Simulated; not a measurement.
Level of theory: DFT PBE, scalar-relativistic, plane waves, PAW. Settings: cutoff 420 eV, Γ-centred meshes spaced at most about 0.3 Å⁻¹, and about 0.25 Å⁻¹ or finer for metals (2π included), Gaussian smearing. Spin is collinear in cells that carry moments; the others ran without spin or lost their moments.

All energies are static (0 K, no zero-point motion).

Problem. Order these relaxed structures of Sc5Mo by energy, lowest first, with the energy over the lowest of them.
A.
(no moments)
```
CELL_PARAMETERS angstrom
3.23740 0.00000 0.00000
0.00000 3.23740 0.00000
0.00000 0.00000 26.19569
ATOMIC_POSITIONS crystal
Sc 0.00000 0.50000 0.09453
Sc 0.50000 0.00000 0.19008
Sc 0.50000 0.00000 0.90547
Sc 0.00000 0.50000 0.80992
Sc 0.50000 0.00000 0.72295
Sc 0.00000 0.50000 0.63367
Sc 0.50000 0.00000 0.54445
Sc 0.00000 0.50000 0.27705
Sc 0.50000 0.00000 0.36633
Sc 0.00000 0.50000 0.45555
Mo 0.50000 0.00000 0.02648
Mo 0.00000 0.50000 0.97352
```

B.
(no moments)
```
CELL_PARAMETERS angstrom
3.20737 0.00000 0.00000
-1.60368 2.77766 0.00000
0.00000 0.00000 15.17799
ATOMIC_POSITIONS crystal
Sc 0.66667 0.33333 0.85362
Sc 0.00000 0.00000 0.67246
Sc 0.66667 0.33333 0.50000
Sc 0.00000 0.00000 0.32754
Sc 0.66667 0.33333 0.14638
Mo 0.00000 0.00000 0.00000
```

C.
(parallel moments up to 0.4 μB)
```
CELL_PARAMETERS angstrom
0.00000 4.06639 4.06639
4.06639 0.00000 4.06639
4.06639 4.06639 0.00000
ATOMIC_POSITIONS crystal
Sc 0.62685 0.62685 0.62685
Sc 0.11946 0.62685 0.62685
Sc 0.62685 0.11946 0.62685
Sc 0.62685 0.62685 0.11946
Sc 0.25000 0.25000 0.25000
Mo 0.00000 0.00000 0.00000
```

D.
(no moments)
```
CELL_PARAMETERS angstrom
3.34914 0.00000 0.00000
0.00000 3.34914 0.00000
0.00000 0.00000 12.17213
ATOMIC_POSITIONS crystal
Sc 0.50000 0.50000 0.32104
Sc 0.50000 0.50000 0.67897
Sc 0.00000 0.00000 0.12814
Sc 0.00000 0.00000 0.87186
Sc 0.00000 0.00000 0.50000
Mo 0.50000 0.50000 0.00000
```

Solution. A (0 meV/atom), D (77 meV/atom), B (132 meV/atom), C (520 meV/atom). Forms: A P4/nmm; D P4/mmm; B P-6m2; C F-43m. Counting all near atoms (those within 1.25 times the shortest distance at each site; a plus sign parts nearer from farther groups; a slash parts the counts of unlike sites): A has Sc 12/13, Mo 13; D has Sc 12/12+1/4+9, Mo 8+4; B has Sc 12/3+9, Mo 6+6; C has Sc 6+6/16, Mo 16. All come from invented guesses. Even the lowest of the cells shown lies +0.04 eV/atom against the elements.

Another magnetic order may lie lower. Cells relaxed within their symmetry can be saddle points. Some structure types and database cells were kept out of the candidates from the start, so a known form may be missing.
